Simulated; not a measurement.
**AlAs (zincblende type): optical response by level**

Aim: the dielectric function of AlAs (zincblende type) in the independent-particle picture, and how it depends on the functional and on the gap. The runs, in order: HSE06 for the gap; optics with PBE on 6×6×6; optics with r2SCAN on 6×6×6; optics with PBE and scissors to the HSE06 gap on 6×6×6; optics with PBE with spin-orbit coupling on 6×6×6.

Computed with an electronic-structure code (plane waves, PAW; no local fields, no excitons, unless a step's input says otherwise).

## (1) The system as given

The structure is cubic, space group F-43m (No. 216). The conventional cell has a = 5.678 Å, b = 5.678 Å, c = 5.678 Å, α = 90.00°, β = 90.00°, γ = 90.00°. Al (site symmetry -43m) is surrounded by 4 As at 2.46 Å. As (site symmetry -43m) has 4 Al at 2.46 Å as nearest neighbours.

As a file:

```
CELL_PARAMETERS angstrom
0.00000 2.83892 2.83892
2.83892 0.00000 2.83892
2.83892 2.83892 0.00000
ATOMIC_POSITIONS crystal
Al 0.00000 0.00000 0.00000
As 0.25000 0.25000 0.25000
```

The cell was relaxed beforehand with r2SCAN; those runs aren't shown.

## (2) A hybrid for the gap

The input, input.yaml:

```yaml
crystal:
  lattice:
    - [0.0, 2.8389246376, 2.8389246376]
    - [2.8389246376, 0.0, 2.8389246376]
    - [2.8389246376, 2.8389246376, 0.0]
  atoms:
    - { symbol: Al, position: [0.0, 0.0, 0.0] }
    - { symbol: As, position: [0.25, 0.25, 0.25] }
kpoints:
  mp_grid: { grid: [4, 4, 4] }
  band_path:
    path:
      - [0.0, 0.0, 0.0]
      - [-0.5, -0.5, 0.0]
      - [-0.375, -0.375, 0.25]
      - [-0.375, 0.0, 0.375]
      - [0.0, 0.0, 0.5]
      - [-0.5, -0.25, 0.25]
      - [0.0, 0.5, 0.5]
    npoints: 1
hamiltonian:
  xc: hse06
scf:
  occupations: { method: fixed }
  n_extra_bands: 4
output:
  forces: true
  stress: true
  eigenvalues: true
  write_density: true
  write_potential: true
  elf: true
  volumetric_format: npy
```

Run with:

```
dft run input.yaml --threads 4 --pin off --max-ram 3686MiB --backend cpu --events-out ev --progress --plain --runs-dir out
```

The runs that follow: Optics, PBE; Optics, r2SCAN; Optics, PBE with a scissors shift; Optics, PBE with spin-orbit coupling.

**Question.** What will the summary of the whole plan be? Wanted: ε∞, PBE; ε∞, r2SCAN; ε∞, PBE with spin-orbit coupling; tallest peak of ε₂, PBE; tallest peak of ε₂, r2SCAN; tallest peak of ε₂, PBE with spin-orbit coupling; HSE06 direct gap.

**Answer**, as computed:

```
                                        quantity            value
                                         ε∞, PBE             9.93
                                      ε∞, r2SCAN             8.43
                      ε∞, PBE + 0.93 eV scissors             8.38
                ε∞, PBE with spin-orbit coupling             9.90
                         tallest peak of ε₂, PBE  42.8 at 4.20 eV
                      tallest peak of ε₂, r2SCAN  39.1 at 4.70 eV
      tallest peak of ε₂, PBE + 0.93 eV scissors  43.3 at 5.15 eV
tallest peak of ε₂, PBE with spin-orbit coupling  42.4 at 4.20 eV
                                HSE06 direct gap          2.91 eV
```

From PBE with spin-orbit coupling to PBE + 0.93 eV scissors the direct gap grows from 1.89 to 2.91 eV, and ε∞ goes from 9.90 to 8.38. Spin-orbit coupling moves the direct gap by -0.10 eV; ε∞ doesn't compare between these two runs, as the bands summed differ. Local fields and excitons are left out: both change ε∞, and without excitons the onset lacks its lines.

**Sources of the measured values.**

A printed reference work, textbook reports, for a bulk crystal of AlAs: high-frequency dielectric constant 8.16.

Run times: 5 timed runs behind this (inputs of 2 atoms) took 4.5 to 11 s of wall time each (median 11 s), on 4 threads of AMD EPYC 7R43 (Zen 3). Among them: HSE06 single point, 11 s. The hosts were shared with other jobs. The program was a development build.
